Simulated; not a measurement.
**Strain and the gap of HfS2 (1T monolayer)**

A free-standing 1T monolayer of HfS2, relaxed with r2SCAN. In-plane lattice: a = 3.649 Å, b = 3.649 Å, γ = 120.0°; thickness between the outer nuclei 2.86 Å. Hf is surrounded by 6 S at 2.55 Å; S is surrounded by 3 Hf at 2.55 Å.

The axes x, y and z are those of this cell:
```xyz
3
Lattice="3.6490 0.0000 0.0000 -1.8245 3.1601 0.0000 0.0000 0.0000 30.4303" Properties=species:S:1:pos:R:3 pbc="T T F"
Hf    0.0000    0.0000    9.0000
S     0.0000    2.1067   10.4315
S     1.8245    1.0534    7.5685
```
Two periodic directions, a and b.

Unstrained: With PBE the valence top lies at Γ and the conduction bottom at M, 1.344 eV higher; the smallest vertical gap, at Γ, is 2.075 eV. The r2SCAN gap is indirect, 1.693 eV (Γ to M), below the direct gap of 2.420 eV at Γ. The HSE06 gap is indirect, 2.190 eV (Γ to M), below the direct gap of 3.034 eV at Γ. Meshes: PBE 12×12×1, r2SCAN 12×12×1, HSE06 6×6×1. Strains are changes of length per length. After each strain the atoms were relaxed again with r2SCAN within the symmetry that the strain leaves, so tilts or polar shifts that break it weren't tested; points keep the names that they have in the unstrained zone. The cell comes from a prototype generator: it can be a known phase or a hypothetical one. Spin polarisation is off.

Changes of the least gap in eV (an overlap counts as a negative gap):
```json
{"strain": "uniaxial -0.5 % along x", "area change (%)": "-0.5", "space group": "–", "PBE": "-0.047", "r2SCAN": "-0.050", "HSE06": "-0.053", "energy rise, r2SCAN (meV/atom)": "0.3"}
{"strain": "in-plane biaxial +4.0 %", "area change (%)": "+8.2", "space group": "–", "PBE": "+0.418", "r2SCAN": "+0.437", "HSE06": "+0.470", "energy rise, r2SCAN (meV/atom)": "36.8"}
{"strain": "in-plane biaxial +2.0 %", "area change (%)": "+4.0", "space group": "–", "PBE": "+0.224", "r2SCAN": "+0.234", "HSE06": "+0.251", "energy rise, r2SCAN (meV/atom)": "9.6"}
{"strain": "in-plane biaxial -3.0 %", "area change (%)": "-5.9", "space group": "–", "PBE": "-0.397", "r2SCAN": "-0.417", "HSE06": "-0.447", "energy rise, r2SCAN (meV/atom)": "23.7"}
```

Uniaxial -0.5 % along x, other directions held. HSE06: the gap goes from 2.190 to 2.137 eV (-0.053 eV); with r2SCAN the top three valence levels at Γ, grouped 2+1 from the top over 807 meV, become 1+1+1 over 852 meV. Stress change with r2SCAN, compression positive: xx +0.45, yy +0.07 N/m.

In-plane biaxial +4.0 %. HSE06: the gap goes from 2.190 to 2.660 eV (+0.470 eV); with r2SCAN the top three valence levels at Γ, grouped 2+1 from the top over 807 meV, become 2+1 over 388 meV. Stress change with r2SCAN, compression positive: xx -3.51, yy -3.51 N/m. For HSE06, dE_g/d ln A = 6.0 eV over this step.

In-plane biaxial +2.0 %. HSE06: the gap goes from 2.190 to 2.441 eV (+0.251 eV); with r2SCAN the top three valence levels at Γ, grouped 2+1 from the top over 807 meV, become 2+1 over 583 meV. Stress change with r2SCAN, compression positive: xx -1.91, yy -1.91 N/m. For HSE06, dE_g/d ln A = 6.3 eV over this step.

In-plane biaxial -3.0 %. HSE06: the gap goes from 2.190 to 1.743 eV (-0.447 eV); with r2SCAN the top three valence levels at Γ, grouped 2+1 from the top over 807 meV, become 2+1 over 1204 meV. Stress change with r2SCAN, compression positive: xx +3.52, yy +3.52 N/m. For HSE06, dE_g/d ln A = 7.3 eV over this step.

Spin-orbit coupling is left out, which matters wherever the heavy atoms make up the band edges.

The meshes of the hybrids are coarse, so their gaps aren't converged to the digits shown.

For some runs the program warns that the potential is rough where the density is thin, which bears on empty states near the vacuum.

The splittings at Γ are without spin-orbit coupling, which regroups them where it is of like size.

Wall time of the runs with 3 atoms in the input: PBE single point (5 runs), 3.1 to 7.2 s each; r2SCAN single point (5 runs), 7.1 to 14 s each; HSE06 single point (5 runs), 81 s to 4.3 min each. They ran on 4 threads of Arm Neoverse V2. Launch command: `dft run input.yaml --threads 4 --pin off --max-ram 5529MiB --backend cpu --events-out ev --progress --plain --runs-dir out`. This isn't a like-for-like benchmark. The hosts were shared with other jobs. The program was a development build.
